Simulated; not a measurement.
Method: DFT PBE, scalar-relativistic, plane waves, PAW. All cells share a 420 eV cutoff and Γ-centred k meshes spaced at most about 0.3 Å⁻¹ (about 0.25 or finer for metals, 2π included). No spin polarisation.

Energies over the elements count from the elements' standard structures at the same level, with no fitted energy shifts. The references include grey tin.

Temperature and zero-point effects are left out. Only the structures computed here compete, so a lower one can exist.

A search for Na2In2Sn3 gave 6 distinct relaxed structures. Coordination counts all near atoms (those within 1.25 times the shortest distance at each site; a plus sign parts nearer from farther groups; a slash parts the counts of unlike sites). Cells relaxed within their symmetry can be saddle points.

Question: Which structure of Na2In2Sn3 came out lowest?

Answer: The one with space group P-4m2 (No. 115), reached from: random cell. It has a = 4.548 Å, c = 9.981 Å, 29.5 Å³/atom, no gap on the mesh. Na on its first site has 4 In at 3.35 Å and 4 Sn at 3.44 Å; Na on its second site is surrounded by 8 Sn at 3.22–3.31 Å and 4 In at 3.40 Å; In is surrounded by 6 Sn at 3.22–3.40 Å and 4 Na at 3.35–3.40 Å; Sn on a site of symmetry 2mm is surrounded by 4 In at 3.22 Å, 2 Sn at 3.31 Å and 4 Na at 3.31–3.44 Å; 1 more site not described. Its energy over the elements is −0.06 eV/atom. A negative formation energy is needed for stability but isn't enough: competing phases decide. An observed structure of this formula, if there is one, may be missing.

```xyz
7
Lattice="4.5484 0.0000 0.0000 0.0000 4.5484 0.0000 0.0000 0.0000 9.9810" Properties=species:S:1:pos:R:3 pbc="T T T"
Na    0.0000    0.0000    4.9905
Na    0.0000    0.0000    0.0000
In    0.0000    2.2742    2.5333
In    2.2742    0.0000    7.4477
Sn    0.0000    2.2742    7.5762
Sn    2.2742    0.0000    2.4048
Sn    2.2742    2.2742    0.0000
```

Question: How much higher is the P6/mmm structure with 29.6 Å³/atom and coordination Na 2+6/8, In 12, Sn 6+4 (reached from: random cell)?

Answer: 77 meV/atom. It has no gap on its mesh.

Question: How much higher is the R3m structure with 30.1 Å³/atom and coordination Na 7+1/10+9, In 4+6/12+3, Sn 10 (reached from: random cell)?

Answer: 42 meV/atom. It has no gap on its mesh.

Some types were kept out of the candidates beforehand, so the set may lack a known form.
